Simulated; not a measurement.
Theory: DFT PBE, scalar-relativistic, plane waves, PAW. Settings: cutoff 420 eV, Γ-centred meshes spaced at most about 0.3 Å⁻¹ (2π included), Gaussian smearing. No spin polarisation.

Temperature and zero-point effects are left out.

Two relaxed structures of CaO:

A.

```
Ca O
1.0
     4.00437    0.00000    0.00000
    -2.00219    3.46789    0.00000
     0.00000    0.00000    4.80797
Ca O
2 2
Direct
  0.33333 0.66667 0.75000
  0.66667 0.33333 0.25000
  0.33333 0.66667 0.25000
  0.66667 0.33333 0.75000
```

B.

```
Ca O
1.0
     0.00000    2.41562    2.41562
     2.41562    0.00000    2.41562
     2.41562    2.41562    0.00000
Ca O
1 1
Direct
  0.00000 0.00000 0.00000
  0.50000 0.50000 0.50000
```

Question: Which form is favoured at zero pressure, and by what margin per atom?

Answer: B is lower, by 65 meV/atom. A has space group P6_3/mmc (No. 194), 16.7 Å³/atom and a gap of 3.14 eV on its mesh; B has the rock salt type, space group Fm-3m (No. 225), 14.1 Å³/atom and a gap of 3.66 eV. Counting O atoms around Ca (those within 1.25 times the shortest such distance or 1.15 times the sum of covalent radii), A has Ca 5 and B has Ca 6. The denser one is the lower, and pressure would at first widen the difference. In A, Ca is surrounded by 5 O at 2.31–2.40 Å; O has 5 Ca at 2.31–2.40 Å. In B, around Ca lie 6 O at 2.42 Å; O has 6 Ca at 2.42 Å. Origin: A, reached from a Materials Project cell; B, reached from a measured cell (COD), among other starts. Shaken at random and relaxed again, B came back. Checks on B: no imaginary mode on a 4×4×4 q mesh.

Kohn–Sham gaps at this level usually fall short of measured ones.
